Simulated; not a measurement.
## Stability of a relaxed cell of LaAs$_{2}$

Atoms and cell were relaxed at zero pressure (33.1 % in volume from the start). The relaxed cell:

```
CELL_PARAMETERS angstrom
7.19898 0.00000 0.00000
0.00000 7.19898 0.00000
0.00000 0.00000 7.19898
ATOMIC_POSITIONS crystal
La 0.00000 0.00000 0.00000
La 0.50000 0.00000 0.50000
La 0.50000 0.50000 0.00000
La 0.00000 0.50000 0.50000
As 0.40451 0.40451 0.40451
As 0.09549 0.59549 0.90451
As 0.90451 0.09549 0.59549
As 0.59549 0.90451 0.09549
As 0.59549 0.59549 0.59549
As 0.90451 0.40451 0.09549
As 0.09549 0.90451 0.40451
As 0.40451 0.09549 0.90451
```

Space group Pa-3 (No. 205); conventional cell a = 7.199 Å, b = 7.199 Å, c = 7.199 Å, α = 90.00°, β = 90.00°, γ = 90.00°.

All energies were calculated with an electronic-structure code (PBE; 420 eV; 5×5×5 Γ-centred mesh; fermi-dirac occupations of width 0.100 eV). Spin: none; no U, no spin-orbit coupling.

**Question.** Where does it lie against the elements?

**Answer.** -0.660 eV an atom at 0 K against the elements' lowest computed crystals and the free molecules of gases, with no empirical correction.

**Question.** Is it stable against splitting into other phases?

**Answer.** Among the phases that we computed and relaxed alike, the lowest mixture with other formulas is 33 % As + 67 % LaAs (shares of atoms). The cell lies 384 meV an atom above it, so it would gain by splitting into them.

The start was: a known structure type with other elements put in, at an estimated volume. An invented cell need not be a known compound.

Caveats: differences under 20 meV an atom lie within the error of meshes and cutoff; the relaxation keeps the start's symmetry, so a distorted cell may lie lower.

Time and hardware: the run behind this (12 atoms in its input) took 4.1 min (wall time) on 2 threads of Intel Xeon Platinum 8259CL (Skylake/Cascade Lake). Command: `dft run input.yaml --threads 2 --pin off --max-ram 3584MiB --backend cpu --events-out ev --progress --plain --runs-dir out`. The host was shared, so the time is rough. The program was a development build.
